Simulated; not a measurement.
A trial cell of Al2In3Sb5, before relaxation:

```cif
data_structure
_symmetry_space_group_name_H-M 'P 1'
_symmetry_Int_Tables_number 1
_cell_length_a 5.6685
_cell_length_b 14.7263
_cell_length_c 3.0936
_cell_angle_alpha 90.000
_cell_angle_beta 90.000
_cell_angle_gamma 90.000
_cell_volume 258.24
loop_
_atom_site_label
_atom_site_type_symbol
_atom_site_fract_x
_atom_site_fract_y
_atom_site_fract_z
_atom_site_occupancy
Al1 Al 0.00000 0.70000 0.00000 1
Al2 Al 0.00000 0.30000 0.00000 1
In1 In 0.00000 0.90000 0.00000 1
In2 In 0.00000 0.50000 0.00000 1
In3 In 0.00000 0.10000 0.00000 1
Sb1 Sb 0.50000 0.90000 0.25000 1
Sb2 Sb 0.50000 0.70000 0.25000 1
Sb3 Sb 0.50000 0.50000 0.25000 1
Sb4 Sb 0.50000 0.30000 0.25000 1
Sb5 Sb 0.50000 0.10000 0.25000 1
```

Method: DFT PBE, scalar-relativistic, plane waves, PAW. Cutoff 420 eV, Gaussian smearing, Γ-centred meshes. Cell and atoms relax first on a coarse mesh and then on a finer one. In between, the cell is made exact in the group found at 0.06 Å. In metals the finer mesh still leaves noise of several meV/atom or more. The steps can't lower the symmetry of their start. No spin polarisation.

A guess keeps its type if space group and coordination stay and the shape of the cell changes little (axis ratios within about 15 %, angles within 6°); the volume may change.

Task: Will the relaxed cell still be of the starting type?

Result: It doesn't keep its type. The symmetry stays Pmm2 (No. 25). The volume per atom grows by 7.8 %, from 25.8 to 27.8 Å³. The shortest distance goes from 2.94 Å (Al–Sb and In–Sb) to 2.94 Å (Al–In). Counting neighbours within 15 % of an atom's shortest distance, the start has Al 6, In 6, Sb 6 and the end Al 8, In 6/8, Sb 6. In detail, at the end around Al lie 4 In at 2.94–3.23 Å, 2 Sb at 2.95 Å and 2 Al at 3.10 Å; around In on a site of symmetry m lie 2 Al at 3.00–3.06 Å, 2 Sb at 3.09 Å, 2 In at 3.10 Å and 2 Sb at 3.81 Å; Sb on a site of symmetry m is surrounded by 3 Sb at 2.95–3.10 Å, 2 In at 3.09 Å and 1 Sb at 3.37 Å; 3 more sites not described.

```
Al In Sb
1.0
     5.78006    0.00000    0.00000
     0.00000   15.54231    0.00000
     0.00000    0.00000    3.09849
Al In Sb
2 3 5
Direct
  0.00000 0.67066 0.41444
  0.00000 0.32934 0.41444
  0.00000 0.83796 0.93222
  0.00000 0.50000 0.82141
  0.00000 0.16204 0.93222
  0.50000 0.90506 0.04967
  0.50000 0.69222 0.26452
  0.50000 0.50000 0.10688
  0.50000 0.30778 0.26452
  0.50000 0.09494 0.04967
```

Energies over the elements count from the elements' standard structures at the same level, with no fitted energy shifts.

Task: At what energy does it end?

Result: +0.09 eV/atom. A positive value: parting into the elements would lower its energy.

The last run used an 8×4×12 mesh (in the run's order of axes) for its 10-atom cell and Gaussian smearing of 0.10 eV. These runs have no spin–orbit coupling, which can matter for Sb. Symmetry constrained the relaxation, so the result can be a saddle point.

In counts of neighbours, a slash parts the counts of unlike sites.

Wall time of the runs with 10 atoms in the input, where recorded: PBE single point, 65 s; PBE cell relaxation (2 runs), 18 to 55 min each. They ran on one thread of Intel Xeon at 2.5 GHz (Skylake/Cascade Lake). Launch command: `dft run input.yaml --threads 1 --pin off --max-ram 2560MiB --backend cpu --events-out ev --progress --plain --runs-dir out`. The times give a sense of scale, and aren't a controlled comparison. The hosts were shared with other jobs. The program was a development build.
